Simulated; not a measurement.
## Calculated electric field gradients for IrO₂ at a changed volume

The cell is an entry of the Crystallography Open Database (COD), relaxed with PBE at fixed cell and then changed (volume scaled by 1.02, ions relaxed).

```
Ir O
1.0
     4.52880    0.00000    0.00000
     0.00000    4.52880    0.00000
     0.00000    0.00000    3.16684
Ir O
2 4
Direct
  0.00000 0.00000 0.00000
  0.50000 0.50000 0.50000
  0.30805 0.30805 0.00000
  0.19195 0.80805 0.50000
  0.69195 0.69195 0.00000
  0.80805 0.19195 0.50000
```

Atoms are numbered from 1 in the order listed; like atoms form one site, named after its first atom.

Computed with an electronic-structure code: DFT, PBE, plane waves and PAW, scalar-relativistic, collinear spin, 420 eV cutoff, Γ-centred 10×10×15 k-points, Fermi–Dirac smearing 0.05 eV. Start moments as typed (μB): 1 on each Ir, none on the rest.

Conventions: |V_zz| ≥ |V_yy| ≥ |V_xx|, η = (V_xx − V_yy)/V_zz, C_Q = eQV_zz/h. Directions are in the Cartesian axes of the cell vectors above, for the atom listed; none is given where the gradient is under 0.02 or η is above 0.95.

(1) Which values are expected at the nuclei?

Answers

(1) 

```tsv
site	first atom	first shell	V_zz (10²¹ V/m²)	η	direction of V_zz (x, y, z)
Ir	1	6 O at 1.97–2.00 Å	-12.57	0.43	0.00 0.00 1.00
O	3	3 Ir at 1.97–2.00 Å	-9.86	0.20	0.71 -0.71 0.00
```

At O V_zz stands upright on the plane through its three neighbours (within 1°).

With no gap above 0.1 eV, as in a metal, the gradients can converge slowly in k. Spin–orbit coupling is left out, which by the program's warning shifts gradients at and beside heavy atoms such as Ir by some per cent, and by up to a factor of two. Semilocal functionals can leave a metal where correlation in the d or f shell opens a gap in the real compound, and that would change the values at and beside Ir. The start moments die out, and the run ends without spin.

Time and hardware: the run behind this (6 atoms in its input) took 46 s (wall time) on one thread of Intel Xeon 6975P-C (Granite Rapids), with a peak memory of 0.98 GiB. The command was `dft run input.yaml --threads 1 --pin off --max-ram 3072MiB --backend cpu --events-out ev --progress --plain --runs-dir out`. The host was shared with other jobs. The program was a development build.
